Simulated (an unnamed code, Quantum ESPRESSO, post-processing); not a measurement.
# Thickness dependence of honeycomb InSb, part 3 of 8

Aim: screening, gap and ionisation potential of honeycomb InSb against the number of layers.

Quantum ESPRESSO 7.5; plane-wave DFT, PBEsol, GBRV ultrasoft pseudopotentials; geometry by the unnamed code with PAW datasets.

So far. Step 3 (Self-consistent run, 1 layer: no field): The run needed 12 iterations to bring the estimated error under 1e-09 Ry; the largest force on any atom, held or free, is 0.15 eV/Å. Step 6 (Electrostatic potential, 1 layer): The slope in the vacuum is 0.100 eV/Å for an applied 0.10 V/Å, as it should be.

## 7. Band structure, 1 layer: no field

A bands run reads the converged density and follows the path given under K_POINTS.

The input, n1.f0.bands.in:

```
&control
  prefix = 'n1.f0.bands'
  outdir = './out'
  pseudo_dir = './pseudo'
  calculation = 'bands'
  tefield = .true.
  dipfield = .true.
/
&system
  ibrav = 0
  nat = 2
  ntyp = 2
  ecutwfc = 40
  ecutrho = 200
  occupations = 'smearing'
  smearing = 'fd'
  degauss = 0.004
  edir = 3
  emaxpos = 0.97
  eopreg = 0.04
  eamp = 0.0
  nbnd = 18
/
&electrons
  conv_thr = 1e-07
  mixing_beta = 0.4
  electron_maxstep = 120
  mixing_mode = 'local-TF'
/
ATOMIC_SPECIES
  Sb  121.7600  sb_pbesol_v1.4.uspp.F.UPF
  In  114.8180  in_pbesol_v1.4.uspp.F.UPF
CELL_PARAMETERS angstrom
  4.67344887622271 0.00000000000000 0.00000000000000
  -2.33672443811135 4.04732545009670 -0.00000000000000
  0.00000000000000 -0.00000000000000 17.75000000000000
ATOMIC_POSITIONS crystal
  Sb  0.666666666667 0.333333333333 0.478351124341
  In  0.333333333333 0.666666666667 0.521648875659
K_POINTS crystal_b
4
  0.0000000000 0.0000000000 0.0000000000 12
  0.5000000000 0.0000000000 0.0000000000 12
  0.3333333333 0.3333333333 0.0000000000 12
  0.0000000000 0.0000000000 0.0000000000 1
```

On the command line:

```console
$ cp -r out/n1.f0.save out/n1.f0.bands.save
$ cp out/n1.f0.xml out/n1.f0.bands.xml
$ OMP_NUM_THREADS=1 mpirun -n 4 pw.x -nk 4 -in n1.f0.bands.in > n1.f0.bands.out
```

The log of the run:

```text
[banner, memory and clock lines left out]
Program PWSCF v.7.5 starts

          URL

     Presently no symmetry can be used with electric field

     Atomic positions and unit cell read from directory:
     ./out/n1.f0.bands.save/

     G-vector sticks info

     bravais-lattice index     =            0
     lattice parameter (alat)  =       8.8315  a.u.
     unit-cell volume          =    2265.6905 (a.u.)^3
     number of atoms/cell      =            2
     number of atomic types    =            2
     number of electrons       =        28.00
     number of Kohn-Sham states=           18
     kinetic-energy cutoff     =      40.0000  Ry
     charge density cutoff     =     200.0000  Ry
     Exchange-correlation= SLA  PW   PSX  PSC
                           (   1   4  10   8   0   0   0)

     celldm(1)=   8.831538  celldm(2)=   0.000000  celldm(3)=   0.000000
     celldm(4)=   0.000000  celldm(5)=   0.000000  celldm(6)=   0.000000

     crystal axes: (cart. coord. in units of alat)
               a(1) = (   1.000000   0.000000   0.000000 )
               a(2) = (  -0.500000   0.866025  -0.000000 )
               a(3) = (   0.000000  -0.000000   3.798052 )

     reciprocal axes: (cart. coord. in units 2 pi/alat)
               b(1) = (  1.000000  0.577350  0.000000 )
               b(2) = ( -0.000000  1.154701  0.000000 )
               b(3) = ( -0.000000  0.000000  0.263293 )

     PseudoPot. # 1 for Sb read from file:
     ./pseudo/sb_pbesol_v1.4.uspp.F.UPF
     Pseudo is Ultrasoft + core correction, Zval = 15.0
     Generated by new atomic code, or converted to UPF format
     Using radial grid of  891 points,  6 beta functions with:
                l(1) =   0
                l(2) =   0
                l(3) =   1
                l(4) =   1
                l(5) =   2
                l(6) =   2
     Q(r) pseudized with  8 coefficients,  rinner =    1.350   1.350   1.350
                                                       1.350   1.350

     PseudoPot. # 2 for In read from file:
     ./pseudo/in_pbesol_v1.4.uspp.F.UPF
     Pseudo is Ultrasoft + core correction, Zval = 13.0
     Generated by new atomic code, or converted to UPF format
     Using radial grid of  889 points,  6 beta functions with:
                l(1) =   0
                l(2) =   0
                l(3) =   1
                l(4) =   1
                l(5) =   2
                l(6) =   2
     Q(r) pseudized with  6 coefficients,  rinner =    1.400   1.400   1.400
                                                       1.400   1.400

     atomic species   valence    mass     pseudopotential
     Sb               15.00   121.76000     Sb( 1.00)
     In               13.00   114.81800     In( 1.00)

     No symmetry found

   Cartesian axes

     site n.     atom                  positions (alat units)
         1        Sb     tau(   1) = (   0.5000000   0.2886751   1.8168023  )
         2        In     tau(   2) = (  -0.0000000   0.5773503   1.9812493  )

     number of k points=    37  Fermi-Dirac smearing, width (Ry)=  0.0040
                       cart. coord. in units 2pi/alat
        k(    1) = (   0.0000000   0.0000000   0.0000000), wk =   0.0540541
        k(    2) = (   0.0416667   0.0240563   0.0000000), wk =   0.0540541
        k(    3) = (   0.0833333   0.0481125   0.0000000), wk =   0.0540541
        k(    4) = (   0.1250000   0.0721688   0.0000000), wk =   0.0540541
        k(    5) = (   0.1666667   0.0962250   0.0000000), wk =   0.0540541
        k(    6) = (   0.2083333   0.1202813   0.0000000), wk =   0.0540541
        k(    7) = (   0.2500000   0.1443376   0.0000000), wk =   0.0540541
        k(    8) = (   0.2916667   0.1683938   0.0000000), wk =   0.0540541
        k(    9) = (   0.3333333   0.1924501   0.0000000), wk =   0.0540541
        k(   10) = (   0.3750000   0.2165064   0.0000000), wk =   0.0540541
        k(   11) = (   0.4166667   0.2405626   0.0000000), wk =   0.0540541
        k(   12) = (   0.4583333   0.2646189   0.0000000), wk =   0.0540541
        k(   13) = (   0.5000000   0.2886751   0.0000000), wk =   0.0540541
        k(   14) = (   0.4861111   0.3127314   0.0000000), wk =   0.0540541
        k(   15) = (   0.4722222   0.3367877   0.0000000), wk =   0.0540541
        k(   16) = (   0.4583333   0.3608439   0.0000000), wk =   0.0540541
        k(   17) = (   0.4444444   0.3849002   0.0000000), wk =   0.0540541
        k(   18) = (   0.4305556   0.4089564   0.0000000), wk =   0.0540541
        k(   19) = (   0.4166667   0.4330127   0.0000000), wk =   0.0540541
        k(   20) = (   0.4027778   0.4570690   0.0000000), wk =   0.0540541
        k(   21) = (   0.3888889   0.4811252   0.0000000), wk =   0.0540541
        k(   22) = (   0.3750000   0.5051815   0.0000000), wk =   0.0540541
        k(   23) = (   0.3611111   0.5292377   0.0000000), wk =   0.0540541
        k(   24) = (   0.3472222   0.5532940   0.0000000), wk =   0.0540541
        k(   25) = (   0.3333333   0.5773503   0.0000000), wk =   0.0540541
        k(   26) = (   0.3055556   0.5292377   0.0000000), wk =   0.0540541
        k(   27) = (   0.2777778   0.4811252   0.0000000), wk =   0.0540541
        k(   28) = (   0.2500000   0.4330127   0.0000000), wk =   0.0540541
        k(   29) = (   0.2222222   0.3849002   0.0000000), wk =   0.0540541
        k(   30) = (   0.1944444   0.3367877   0.0000000), wk =   0.0540541
        k(   31) = (   0.1666667   0.2886751   0.0000000), wk =   0.0540541
        k(   32) = (   0.1388889   0.2405626   0.0000000), wk =   0.0540541
        k(   33) = (   0.1111111   0.1924501   0.0000000), wk =   0.0540541
        k(   34) = (   0.0833333   0.1443376   0.0000000), wk =   0.0540541
        k(   35) = (   0.0555556   0.0962250   0.0000000), wk =   0.0540541
        k(   36) = (   0.0277778   0.0481125   0.0000000), wk =   0.0540541
        k(   37) = (   0.0000000   0.0000000   0.0000000), wk =   0.0540541

     Dense  grid:   108163 G-vectors     FFT dimensions: (  40,  40, 160)

     Smooth grid:    77481 G-vectors     FFT dimensions: (  36,  36, 135)

     The potential is recalculated from file :
     ./out/n1.f0.bands.save/charge-density

     negative rho (up, down):  2.952E-04 0.000E+00

     Adding external electric field

     Computed dipole along edir(3) :
        Dipole                0.1294 Ry au,          0.3290 Debye
        Dipole field          0.0007 Ry au,

        Potential amp.       -0.0462 Ry
        Total length         32.2009 bohr

     Starting wfcs are   18 randomized atomic wfcs

     Band Structure Calculation
     Davidson diagonalization with overlap

     ethr =  3.57E-10,  avg # of iterations = 37.3

     End of band structure calculation

[...]
1.4624   1.7837

          k = 0.1250 0.0722 0.0000 (  9641 PWs)   bands (ev):

   -30.4267 -30.4264 -30.3910 -30.3909 -30.3906 -16.6387 -16.5829 -16.5789
   -16.5110 -16.5063 -11.6648  -5.0397  -3.3913  -2.7399  -0.8803   0.4772
     1.4262   2.0164

          k = 0.1667 0.0962 0.0000 (  9635 PWs)   bands (ev):

   -30.4267 -30.4263 -30.3911 -30.3909 -30.3906 -16.6369 -16.5851 -16.5785
   -16.5120 -16.5039 -11.5798  -5.2859  -3.5568  -2.8810  -0.6604   0.4716
     1.5190   2.2516

          k = 0.2083 0.1203 0.0000 (  9649 PWs)   bands (ev):

   -30.4268 -30.4262 -30.3911 -30.3909 -30.3905 -16.6349 -16.5876 -16.5782
   -16.5132 -16.5011 -11.4740  -5.6147  -3.6044  -3.0307  -0.5823   0.4208
     1.7367   2.3840

          k = 0.2500 0.1443 0.0000 (  9645 PWs)   bands (ev):

   -30.4269 -30.4260 -30.3912 -30.3909 -30.3903 -16.6329 -16.5902 -16.5779
   -16.5145 -16.4979 -11.3506  -5.9842  -3.5690  -3.1775  -0.6144   0.3358
     1.9602   2.5988

          k = 0.2917 0.1684 0.0000 (  9661 PWs)   bands (ev):

   -30.4270 -30.4259 -30.3912 -30.3909 -30.3902 -16.6312 -16.5925 -16.5777
   -16.5158 -16.4948 -11.2145  -6.3573  -3.4823  -3.3129  -0.7110   0.2258
     2.1208   2.8643

          k = 0.3333 0.1925 0.0000 (  9680 PWs)   bands (ev):

   -30.4271 -30.4257 -30.3913 -30.3908 -30.3901 -16.6299 -16.5944 -16.5775
   -16.5170 -16.4918 -11.0730  -6.7077  -3.4305  -3.3666  -0.8378   0.1014
     2.2629   3.1153

          k = 0.3750 0.2165 0.0000 (  9686 PWs)   bands (ev):

   -30.4272 -30.4256 -30.3913 -30.3908 -30.3901 -16.6290 -16.5957 -16.5774
   -16.5181 -16.4892 -10.9365  -7.0140  -3.5259  -3.2404  -0.9724  -0.0203
     2.4209   3.3590

          k = 0.4167 0.2406 0.0000 (  9684 PWs)   bands (ev):

   -30.4273 -30.4255 -30.3914 -30.3908 -30.3900 -16.6285 -16.5966 -16.5773
   -16.5189 -16.4871 -10.8194  -7.2558  -3.5960  -3.1231  -1.0957  -0.1205
     2.5938   3.5701

          k = 0.4583 0.2646 0.0000 (  9682 PWs)   bands (ev):

   -30.4273 -30.4255 -30.3914 -30.3908 -30.3899 -16.6283 -16.5970 -16.5773
   -16.5194 -16.4858 -10.7387  -7.4125  -3.6389  -3.0374  -1.1854  -0.1855
     2.7505   3.6545

          k = 0.5000 0.2887 0.0000 (  9692 PWs)   bands (ev):

   -30.4273 -30.4255 -30.3914 -30.3908 -30.3899 -16.6282 -16.5971 -16.5773
   -16.5195 -16.4854 -10.7097  -7.4670  -3.6533  -3.0054  -1.2188  -0.2079
     2.8210   3.6465

          k = 0.4861 0.3127 0.0000 (  9678 PWs)   bands (ev):

   -30.4273 -30.4255 -30.3914 -30.3908 -30.3899 -16.6281 -16.5971 -16.5773
   -16.5195 -16.4854 -10.7070  -7.4674  -3.6911  -2.9895  -1.2085  -0.1769
     2.8171   3.6509

          k = 0.4722 0.3368 0.0000 (  9670 PWs)   bands (ev):

   -30.4273 -30.4255 -30.3914 -30.3908 -30.3899 -16.6277 -16.5973 -16.5775
   -16.5194 -16.4854 -10.6993  -7.4684  -3.7914  -2.9507  -1.1828  -0.0833
     2.8025   3.6377

          k = 0.4583 0.3608 0.0000 (  9672 PWs)   bands (ev):

   -30.4272 -30.4255 -30.3914 -30.3908 -30.3899 -16.6271 -16.5975 -16.5777
   -16.5193 -16.4855 -10.6866  -7.4705  -3.9291  -2.9033  -1.1530   0.0731
     2.7694   3.4860

          k = 0.4444 0.3849 0.0000 (  9697 PWs)   bands (ev):

   -30.4272 -30.4256 -30.3914 -30.3908 -30.3899 -16.6263 -16.5979 -16.5781
   -16.5192 -16.4858 -10.6696  -7.4742  -4.0839  -2.8542  -1.1288   0.2879
     2.7071   3.3732

          k = 0.4306 0.4090 0.0000 (  9693 PWs)   bands (ev):

   -30.4271 -30.4257 -30.3913 -30.3909 -30.3899 -16.6254 -16.5983 -16.5785
   -16.5191 -16.4859 -10.6488  -7.4800  -4.2415  -2.8056  -1.1147   0.5519
     2.6134   3.3103

          k = 0.4167 0.4330 0.0000 (  9707 PWs)   bands (ev):

   -30.4270 -30.4257 -30.3913 -30.3909 -30.3899 -16.6243 -16.5989 -16.5789
   -16.5190 -16.4860 -10.6254  -7.4884  -4.3918  -2.7575  -1.1113   0.8537
     2.5011   3.2880

          k = 0.4028 0.4571 0.0000 (  9723 PWs)   bands (ev):

   -30.4269 -30.4258 -30.3913 -30.3909 -30.3899 -16.6233 -16.5994 -16.5793
   -16.5189 -16.4861 -10.6004  -7.4997  -4.5274  -2.7104  -1.1176   1.1810
     2.3886   3.2882

          k = 0.3889 0.4811 0.0000 (  9711 PWs)   bands (ev):

   -30.4268 -30.4259 -30.3913 -30.3909 -30.3899 -16.6222 -16.6000 -16.5796
   -16.5188 -16.4862 -10.5755  -7.5137  -4.6429  -2.6652  -1.1315   1.5189
     2.2922   3.2921

          k = 0.3750 0.5052 0.0000 (  9721 PWs)   bands (ev):

   -30.4267 -30.4260 -30.3913 -30.3909 -30.3899 -16.6213 -16.6005 -16.5798
   -16.5187 -16.4863 -10.5523  -7.5293  -4.7346  -2.6239  -1.1504   1.8375
     2.2351   3.2794

          k = 0.3611 0.5292 0.0000 (  9701 PWs)   bands (ev):

   -30.4266 -30.4261 -30.3913 -30.3910 -30.3898 -16.6206 -16.6009 -16.5800
   -16.5187 -16.4862 -10.5330  -7.5445  -4.8004  -2.5894  -1.1704   2.0206
     2.3129   3.2368

          k = 0.3472 0.5533 0.0000 (  9703 PWs)   bands (ev):

   -30.4265 -30.4262 -30.3913 -30.3910 -30.3898 -16.6201 -16.6013 -16.5801
   -16.5187 -16.4862 -10.5198  -7.5563  -4.8394  -2.5656  -1.1866   2.0343
     2.5107   3.1838

          k = 0.3333 0.5774 0.0000 (  9711 PWs)   bands (ev):

   -30.4265 -30.4262 -30.3913 -30.3910 -30.3898 -16.6200 -16.6014 -16.5801
   -16.5187 -16.4862 -10.5150  -7.5612  -4.8522  -2.5568  -1.1932   2.0297
     2.5954   3.1677

          k = 0.3056 0.5292 0.0000 (  9721 PWs)   bands (ev):

   -30.4266 -30.4261 -30.3913 -30.3910 -30.3899 -16.6205 -16.6010 -16.5800
   -16.5187 -16.4864 -10.5379  -7.5339  -4.8047  -2.5972  -1.1581   2.0465
     2.4181   3.0542

          k = 0.2778 0.4811 0.0000 (  9727 PWs)   bands (ev):

   -30.4267 -30.4260 -30.3913 -30.3909 -30.3899 -16.6220 -16.6001 -16.5797
   -16.5185 -16.4869 -10.6110  -7.4356  -4.6738  -2.7160  -1.0463   1.9443
     2.2902   2.7608

          k = 0.2500 0.4330 0.0000 (  9707 PWs)   bands (ev):

   -30.4268 -30.4259 -30.3913 -30.3909 -30.3899 -16.6238 -16.5988 -16.5792
   -16.5181 -16.4880 -10.7308  -7.2536  -4.4774  -2.8882  -0.8733   1.6516
     2.2341   2.6179

          k = 0.2222 0.3849 0.0000 (  9685 PWs)   bands (ev):

   -30.4269 -30.4259 -30.3913 -30.3909 -30.3900 -16.6258 -16.5970 -16.5788
   -16.5173 -16.4899 -10.8837  -6.9909  -4.2321  -3.0815  -0.6702   1.3478
     1.9707   2.7713

          k = 0.1944 0.3368 0.0000 (  9699 PWs)   bands (ev):

   -30.4269 -30.4259 -30.3912 -30.3909 -30.3901 -16.6281 -16.5950 -16.5785
   -16.5164 -16.4925 -11.0524  -6.6596  -3.9537  -3.2694  -0.4728   1.0704
     1.7039   2.7060

          k = 0.1667 0.2887 0.0000 (  9659 PWs)   bands (ev):

   -30.4269 -30.4260 -30.3912 -30.3909 -30.3902 -16.6305 -16.5924 -16.5783
   -16.5152 -16.4956 -11.2215  -6.2775  -3.6582  -3.4303  -0.3267   0.8357
     1.4878   2.5313

          k = 0.1389 0.2406 0.0000 (  9657 PWs)   bands (ev):

   -30.4269 -30.4261 -30.3912 -30.3909 -30.3904 -16.6330 -16.5896 -16.5783
   -16.5139 -16.4990 -11.3789  -5.8683  -3.5431  -3.3614  -0.2929   0.6656
     1.3428   2.3949

          k = 0.1111 0.1925 0.0000 (  9645 PWs)   bands (ev):

   -30.4268 -30.4262 -30.3911 -30.3909 -30.3905 -16.6355 -16.5866 -16.5785
   -16.5125 -16.5024 -11.5164  -5.4693  -3.5727  -3.0847  -0.4205   0.5680
     1.2852   2.2794

          k = 0.0833 0.1443 0.0000 (  9653 PWs)   bands (ev):

   -30.4267 -30.4264 -30.3911 -30.3909 -30.3906 -16.6379 -16.5838 -16.5789
   -16.5114 -16.5054 -11.6281  -5.1384  -3.4709  -2.8466  -0.7010   0.5098
     1.3179   2.1596

          k = 0.0556 0.0962 0.0000 (  9641 PWs)   bands (ev):

   -30.4266 -30.4265 -30.3910 -30.3910 -30.3907 -16.6397 -16.5815 -16.5791
   -16.5104 -16.5076 -11.7101  -4.9287  -3.1990  -2.6649  -1.0975   0.4642
     1.4169   1.8658

          k = 0.0278 0.0481 0.0000 (  9637 PWs)   bands (ev):

   -30.4266 -30.4265 -30.3910 -30.3910 -30.3907 -16.6409 -16.5800 -16.5794
   -16.5098 -16.5091 -11.7603  -4.8325  -2.8008  -2.5519  -1.5543   0.4319
     1.5295   1.6519

          k = 0.0000 0.0000 0.0000 (  9637 PWs)   bands (ev):

   -30.4266 -30.4266 -30.3910 -30.3910 -30.3908 -16.6414 -16.5795 -16.5795
   -16.5096 -16.5096 -11.7771  -4.8069  -2.5136  -2.5136  -1.8575   0.4200
     1.5813   1.5813

     XML data file, pseudopotentials, collected wavefunctions

```

This step gave:

| Quantity | Value |
| --- | --- |
| dipole along the normal | 0.06850 e·Å |
| valence top, on the run's zero | -2.514 eV |
| conduction bottom, on the run's zero | -1.858 eV |
| gap by band count | 0.6561 eV |

Band numbers count within the set of bands kept for display. Electronic bands along the path, in eV, zero at the highest filled level of the SCF mesh; v1 is the highest filled band, c1 the lowest empty one:

```
  point     v3     v2     v1    c1    c2    c3    c4
      Γ  -2.29   0.00   0.00  0.66  2.93  4.09  4.09
halfway  -3.47  -1.06  -0.66  1.90  2.85  4.47  5.11
      M  -4.95  -1.14  -0.49  1.29  2.31  5.33  6.16
halfway  -4.97  -1.88  -0.24  1.40  3.37  5.01  5.80
      K  -5.05  -2.34  -0.04  1.32  4.54  5.11  5.68
halfway  -3.76  -1.14  -0.92  2.19  3.35  4.00  5.04
      Γ  -2.29   0.00   0.00  0.66  2.93  4.09  4.09
```

The electronic bands as a text plot (rows in eV, shown from -5.0 to 4.1 only):

```
    3.9 |++++++++                    +          ++  +++++++++++++
    3.5 |                          ++             ++++
    3.1 |   +++++                 +                   ++++++++
    2.8 |+++     +++++++        ++                            +++
    2.4 |               ++++++++                      ++
    2.0 |      +++++                            ++++++  ++++
    1.6 |    ++     +++++                   ++++
    1.2 |   +            +++++++++++++++++++                ++
    0.9 | ++                                                  ++
    0.5 |+                                                      +
    0.1 |***                           *****                  ***
   -0.3 | *******              ********     ****          ******
   -0.7 |   *    **************                 ****  ****  **
   -1.0 |    ******************                     ********
   -1.4 |                      ***                **
   -1.8 |                         **          ****
   -2.2 |****                       **********                ***
   -2.6 |    **                                           ****
   -3.0 |      ***                                      **
   -3.3 |         **                                  **
   -3.7 |           **                              **
   -4.1 |             **                          **
   -4.5 |               *                       **
   -4.9 |                ***********************
         Γ                   M           K                      Γ
```

Along this path the valence top lies at Γ and the conduction bottom at Γ. The valence levels at Γ and K lie only 0.04 eV apart, so strain, functional or spin-orbit coupling can change their order.

## 8. Polarisability from the dipole between 0 and 0.1 V/A, 1 layer

Numbers from this step:

| Property | Result |
| --- | --- |
| change of slope in the vacuum | 0.09998 eV/Å |
| polarisability a cell | 5.418 Å³ |
| sheet polarisability 4πα/A | 3.600 Å |

The change of the potential energy, second field less first by z:

z (Å), change of the potential energy, second field less first (eV) and a bar from the least value:
```
        0     -0.353 ######
        1     -0.607 
        2     -0.507 ##
        3     -0.407 #####
        4     -0.307 #######
        5     -0.207 ##########
        6     -0.111 ############
        7     -0.033 ##############
        8     -0.005 ###############
        9      0.001 ###############
       10      0.005 ###############
       11      0.049 ################
       12      0.136 ##################
       13      0.233 ####################
       14      0.333 #######################
       15      0.433 #########################
       16      0.533 ############################
       17      0.633 ##############################
```

(Part 3 of 8 ends here.)

[Logs are printed without paths, hosts, clocks, repeated set-up lines and the standing remarks that a program may print on its own settings, such as how far it seeks lower states.]

[Hosts, paths, dates, database ids (printed as entryN), source tags and the programs' standing remarks are cut or masked in the printed files.]

[Maps of the electrostatic potential energy from the unnamed code leave out the sawtooth potential of an applied field or a dipole correction, so their vacuum need not be flat; planar profiles and work functions include it.]
